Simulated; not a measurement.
MgSe:

```
CELL_PARAMETERS angstrom
3.05410 0.00000 0.00000
0.00000 3.11211 0.00000
0.00000 0.00000 4.87711
ATOMIC_POSITIONS crystal
Mg 0.00000 0.00000 0.00000
Se 0.00000 0.50000 0.50000
```

The cell was built by a generator and needn't be a form met in nature.

- Program: an electronic-structure code
- Task: relaxation of cell and atoms
- Functional: PBEsol
- Dispersion: D3(BJ)
- Potentials or basis: built-in PAW
- Cutoff: 420 eV (not typed: the program's choice for these potentials)
- k mesh: 9 × 9 × 6
- Occupations: fermi-dirac, width 0.05 eV
- Spin: no spin polarisation

At the start: volume 23.18 Å³/atom.

Problem. Where does the relaxation end?

Solution. It ends after 18 steps and the volume is 27.71 Å³/atom (+19.6 %); space group P4/mmm (No. 123, to 0.05 Å).

Step by step:
```
step  energy change (eV)  largest force (eV/Å)  volume (Å³)
   1              0.0000                0.0000        46.36
   2             -0.1355                0.0000        43.86
   3             -0.3206                0.0000        43.00
   4             -0.5745                0.0000        42.60
   5             -0.8092                0.0000        42.28
   6             -0.9890                0.0000        43.10
   7             -1.0856                0.0000        45.04
   8             -1.1655                0.0000        46.99
   9             -1.2194                0.0000        48.65
  10             -1.2415                0.0000        51.13
  11             -1.2454                0.0000        51.10
  12             -1.2454                0.0000        50.98
  13             -1.2788                0.0000        50.98
  14             -1.2934                0.0000        52.40
  15             -1.3025                0.0000        54.54
  16             -1.3035                0.0000        55.28
  17             -1.3035                0.0000        55.42
  18             -1.3037                0.0000        55.42
```

Final structure:
```
CELL_PARAMETERS angstrom
4.20455 0.00000 0.00000
0.00000 3.62921 0.00000
0.00000 0.00000 3.63190
ATOMIC_POSITIONS crystal
Mg 0.00000 0.00000 0.00000
Se 0.00000 0.50000 0.50000
```

Caveat: the volume moved by over 15 %; the plane-wave basis is chosen anew once the cell has moved, so the energies of steps on either side of that aren't comparable; the PAW data sets come from PBE, with cores solved anew for the run's functional, which leaves a small shift of forces and pressure.

Cost: the PBEsol+D3(BJ) cell relaxation behind this (2 atoms in its input) took 41 s of wall time on 2 threads of Arm Neoverse V2, with a peak memory of 0.4 GiB. Command: `dft run input.yaml --threads 2 --pin off --max-ram 5632MiB --backend cpu --events-out ev --progress --plain --runs-dir out`. The host was shared with other jobs. The program was a development build.
